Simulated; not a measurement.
GdS in the wurtzite structure

Computed with an electronic-structure code (plane waves, PAW, 420 eV cutoff): PBE+U (U_eff = 6 eV on Gd 4f), scalar-relativistic, collinear spin, 8×8×4 k-mesh, Gaussian smearing of 0.05 eV. The datasets are the program's generated set soft_2.

```cif
data_structure
_symmetry_space_group_name_H-M 'P 1'
_symmetry_Int_Tables_number 1
_cell_length_a 4.1081
_cell_length_b 4.1081
_cell_length_c 8.0486
_cell_angle_alpha 90.000
_cell_angle_beta 90.000
_cell_angle_gamma 120.000
_cell_volume 117.63
loop_
_atom_site_label
_atom_site_type_symbol
_atom_site_fract_x
_atom_site_fract_y
_atom_site_fract_z
_atom_site_occupancy
Gd1 Gd 0.66667 0.33333 0.97883 1
Gd2 Gd 0.33333 0.66667 0.47883 1
S1 S 0.66667 0.33333 0.64637 1
S2 S 0.33333 0.66667 0.14637 1
```

This is a trial structure: such lanthanide and actinide compounds mostly take the rock-salt structure.

Magnetic state: ferromagnetic, site spin moments Gd 7.21 μB.

The cell is relaxed to zero pressure at this level.

Path: Γ–M–K–Γ–A–L–H–A | L–M | H–K, with Γ = (0.000, 0.000, 0.000), M = (0.500, 0.000, 0.000), K = (0.333, 0.333, 0.000), A = (0.000, 0.000, 0.500), L = (0.500, 0.000, 0.500), H = (0.333, 0.333, 0.500) in reciprocal vectors of the calculation's cell.

Levels between -5 and 3 eV from the Fermi level at the path's named points:
```tsv
point	spin	below E_F (eV)	above E_F (eV)
Γ	up	-4.99 -4.10 -4.10 -3.70 -3.70 -1.05 -0.10	0.46 0.46 1.52 1.52 1.88 1.88 2.53
Γ	down	-4.65 -3.94 -3.94 -3.58 -3.58 0.00	0.80 1.54 1.54 2.02 2.15 2.15 2.15 2.22 2.22 2.27 2.27 2.29 2.29 2.32 2.32 2.39 2.45 2.61 2.61
M	up	-4.47 -4.25 -4.20 -3.51 -1.03 -0.62	0.57 1.32 1.87 2.35 2.35 2.63 2.80
M	down	-4.99 -4.97 -4.20 -4.04 -3.94 -3.44 -0.02	0.90 1.77 1.87 2.13 2.16 2.17 2.17 2.22 2.23 2.24 2.25 2.29 2.31 2.32 2.33 2.51 2.60
K	up	-4.66 -4.66 -4.43 -4.16 -4.16 -0.54 -0.38	0.08 0.08 1.60 2.73 2.73 2.76
K	down	-4.80 -4.50 -4.50 -4.19 -3.88 -3.88	0.82 0.96 0.96 1.24 2.04 2.13 2.18 2.18 2.23 2.23 2.24 2.28 2.28 2.30 2.32 2.32 2.41 2.41 2.98
A	up	-3.92 -3.92 -3.92 -3.92 -0.04 -0.04	0.92 0.92 0.92 0.92 2.34 2.34 2.85 2.85 2.85 2.85
A	down	-4.96 -4.96 -3.77 -3.77 -3.77 -3.77	0.87 0.87 1.94 1.94 1.94 1.94 2.13 2.13 2.25 2.25 2.25 2.25 2.32 2.32 2.35 2.35 2.35 2.35 2.54 2.54
L	up	-4.32 -4.32 -3.88 -3.88 -0.58 -0.58	0.76 0.76 2.27 2.27 2.71 2.71
L	down	-4.06 -4.06 -3.76 -3.76	0.67 0.67 1.66 1.66 2.16 2.16 2.18 2.18 2.23 2.23 2.24 2.24 2.31 2.31 2.32 2.32 2.49 2.49
H	up	-4.88 -4.88 -4.75 -4.75 -3.88 -3.88 -0.51 -0.51	0.38 0.38 1.87 1.87 2.28 2.28
H	down	-4.63 -4.63 -4.51 -4.51 -3.72 -3.72	0.98 0.98 1.22 1.22 2.10 2.10 2.16 2.16 2.25 2.25 2.27 2.27 2.29 2.29 2.32 2.32 2.44 2.44
```

By these bands, is it a metal or an insulator, and if it has a gap, where are the band edges on this path?

A semimetal or zero-gap crystal: the filled and empty bands only touch or barely overlap.

 Spin–orbit coupling, which matters for such heavy elements, is left out. The run wasn't fully tested for a lower electronic state. Site moments are of spin, integrated over atomic spheres. The moments were started parallel, and the real magnetic order may be another.

Run time: the run behind this (4 atoms in its input, 2 SCF iterations) took 2.1 min of wall time on 2 threads of Arm Neoverse V2, with a peak memory of 1.2 GiB. The command was `dft run input.yaml --threads 2 --pin off --max-ram 2662MiB --backend cpu --events-out ev --progress --plain --runs-dir out`. The host was shared, so the time is rough. The program was a development build.
